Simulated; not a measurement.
## An added F started as a split pair with an O atom in rocksalt MgO, 65 atoms, charge +1

All numbers come from an electronic-structure code (PAW, plane waves, no spin–orbit coupling) at the single k point (¼, ¼, ¼) without its symmetry partners. The atoms were relaxed with PBEsol in a fixed cell; other functionals are single points on those atoms unless said otherwise. The valence top and gap of the host come from its small cell on a dense mesh, with the band extrema sought between the mesh points, lined up by the mean potential, PBEsol gap 4.62 eV, HSE06 gap 6.46 eV. The charge correction uses an assumed dielectric constant of 9.8.

Cell: a = 8.429 Å, b = 8.429 Å, c = 8.429 Å, α = 90.00°, β = 90.00°, γ = 90.00°.

Nearest atoms after relaxation, from the placed atom (for vacancies from the middle of the vacant sites): Mg at 2.09 Å, Mg at 2.09 Å, Mg at 2.19 Å, Mg at 2.21 Å, Mg at 2.34 Å, Mg at 2.34 Å, O at 2.47 Å, O at 2.79 Å.

Chemical potentials μ are those of reference phases of the elements at zero temperature by the same functional (the usual solids, diamond for C, grey Sn, and the molecules H2, N2, O2, F2, Cl2, Br2 and S8).

```csv
functional,E(defect) − E(host) − Σ nμ + q·E_VBM (eV),monopole (eV),alignment (eV),formation energy at E_F = VBM (eV),moment (μB),"wall time, shared host"
PBEsol,-0.48,0.25,-0.06,-0.29,0 (no spin),28 s on NVIDIA H100 (relaxation)
```

Q: Estimate the formation energy and moment that HSE06 gives on these atoms.

A: -1.36 eV at E_F = VBM (-1.55 eV before the monopole term 0.25 eV and the alignment -0.06 eV), moment 0 (no spin).

Q: How does the monopole term follow by hand for this cubic cell?

A: q²·α·e²/(4πε₀)/(2εL) with the Madelung constant α = 2.837 and e²/4πε₀ = 14.40 eV·Å: 1 × 2.837 × 14.40 / (2 × 9.8 × 8.429) = 0.25 eV.

HSE06 one-electron levels near the gap (the ten most localised at most), from the host's valence top, not corrected for the charge's images:

```
level (eV)  spin  filling  atoms sharing it  element of the atom with most weight
     -0.29  both     2.00              24.3                                spread
     -0.29  both     2.00              29.0                                spread
     -0.24  both     2.00              23.9                                spread
     -0.19  both     2.00              21.3                                spread
      0.05  both     2.00              29.7                                spread
      0.07  both     2.00              29.3                                spread
      0.15  both     2.00               5.9                                     O
      0.25  both     2.00               7.2                                     O
```

All elements are taken at their own reference at once; growth conditions shift these energies, within the limits that competing phases set.

One k point and a cell of this size can leave errors of several tenths of an eV in such numbers.
